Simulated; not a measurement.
Level of theory: DFT PBE, scalar-relativistic, plane waves, PAW. Settings: cutoff 420 eV, Γ-centred meshes spaced at most about 0.3 Å⁻¹, and about 0.25 Å⁻¹ or finer for metals (2π included), Gaussian smearing. No spin polarisation.

Each guess is relaxed in cell and atoms at zero pressure, on a coarse mesh first where it starts far from rest and then on a converged one. The steps can't lower the symmetry of the start, but it can rise. Energies are static (0 K, no zero-point motion).

Two unrelaxed guesses for Ta3W2:

A.

```yaml
crystal:
  lattice:
    - [0.00000, 2.29015, 11.45074]
    - [1.61938, 0.00000, 11.45074]
    - [1.61938, 2.29015, 0.00000]
  atoms:
    - { symbol: Ta, position: [0.00000, 0.00000, 0.00000] }
    - { symbol: Ta, position: [0.20000, 0.20000, 0.80000] }
    - { symbol: Ta, position: [0.80000, 0.80000, 0.20000] }
    - { symbol: W, position: [0.60000, 0.60000, 0.40000] }
    - { symbol: W, position: [0.40000, 0.40000, 0.60000] }
```

B.

```yaml
crystal:
  lattice:
    - [0.00000, 2.29015, 11.45074]
    - [1.61938, 0.00000, 11.45074]
    - [1.61938, 2.29015, 0.00000]
  atoms:
    - { symbol: Ta, position: [0.90000, 0.90000, 0.10000] }
    - { symbol: Ta, position: [0.50000, 0.50000, 0.50000] }
    - { symbol: Ta, position: [0.10000, 0.10000, 0.90000] }
    - { symbol: W, position: [0.70000, 0.70000, 0.30000] }
    - { symbol: W, position: [0.30000, 0.30000, 0.70000] }
```

**Question.** Do they relax into the same structure? If not, which is lower?

**Answer.** No. A ends lower, by 13 meV/atom. A: Fmmm at 17.0 Å³/atom → Fmmm at 17.3 Å³/atom; B: Fmmm at 17.0 Å³/atom → Fmmm at 17.3 Å³/atom. Counting all near atoms (those within 1.25 times the shortest distance at each site; a plus sign parts nearer from farther groups), the end of A and the end of B both have Ta 8+6, W 8+6. End of A. Conventional cell: a = 3.250 Å, b = 4.654 Å, c = 22.840 Å. Around Ta on a site of symmetry mmm lie 4 W at 2.78 Å, 4 Ta at 2.84 Å, 4 W at 3.24 Å and 2 Ta at 3.25 Å; Ta on a site of symmetry mm2 is surrounded by 2 W at 2.78 Å, 6 Ta at 2.84–2.89 Å, 2 W at 3.24 Å and 4 Ta at 3.25–3.34 Å; W is surrounded by 4 Ta at 2.78 Å, 4 W at 2.84 Å, 4 Ta at 3.24 Å and 2 W at 3.25 Å. End of B. Conventional cell: a = 3.242 Å, b = 4.645 Å, c = 22.963 Å. Ta on a site of symmetry mm2 has 2 W at 2.79 Å, 6 Ta at 2.83–2.89 Å, 4 Ta at 3.24–3.33 Å and 2 W at 3.25 Å; around Ta on a site of symmetry mmm lie 8 Ta at 2.83–2.89 Å and 6 Ta at 3.24–3.33 Å; around W lie 6 W at 2.71–2.83 Å, 2 Ta at 2.79 Å, 4 W at 3.18–3.24 Å and 2 Ta at 3.25 Å.

Shaken at random and relaxed again, the end of A came back. Shaken at random and relaxed again, the end of B came back. The k mesh leaves some 4 meV/atom of noise in the energy of each metallic cell. These runs have no spin–orbit coupling, which can matter for Ta and W.
